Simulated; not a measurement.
**HPbBrO: ⁷⁹Br nuclear quadrupole resonance**

Cell: a COD entry, ions relaxed with PBE at fixed cell.

Space group Pnma (No. 62); a = 7.3905, b = 4.0880, c = 10.0209 Å.

```
site  Wyckoff  site symmetry       x       y       z
   H       4c            .m.  0.2940  0.2500  0.3845
  Pb       4c            .m.  0.1973  0.2500  0.0861
  Br       4c            .m.  0.0541  0.7500  0.3212
   O       4c            .m.  0.3763  0.2500  0.4606
```

One atom of each set is listed.

All values are calculated (DFT, PBE, plane waves and PAW, with spin–orbit coupling, 420 eV cutoff, Γ-centred 3×6×3 k-points, Fermi–Dirac smearing 0.02 eV), not measured.

⁷⁹Br: I = 3/2, Q = 308.7 mb (year-2017 value). Static lattice, zero field.

**Question.** At which frequencies do the ⁷⁹Br NQR lines lie?

**Answer.** For I = 3/2 there is one line, ν = (|C_Q|/2)(1 + η²/3)^½.

```json
{"site": "Br", "atoms": "4", "V_zz (10²¹ V/m²)": "4.27", "C_Q (MHz)": "31.9", "η": "0.38", "line frequencies (MHz)": "16.3"}
```

**Question.** And for ⁸¹Br (I = 3/2, Q = 257.9 mb) on Br?

**Answer.** C_Q scales with Q to 26.6 MHz, with lines at 13.6 MHz.

Timing: the run behind this (16 atoms in its input) needed 2.6 min (wall time) on one thread of Intel Xeon Platinum 8559C (Emerald Rapids). The command was `dft run input.yaml --threads 1 --pin off --max-ram 3072MiB --backend cpu --events-out ev --progress --plain --runs-dir out`. The host was shared, and the program was a development build.
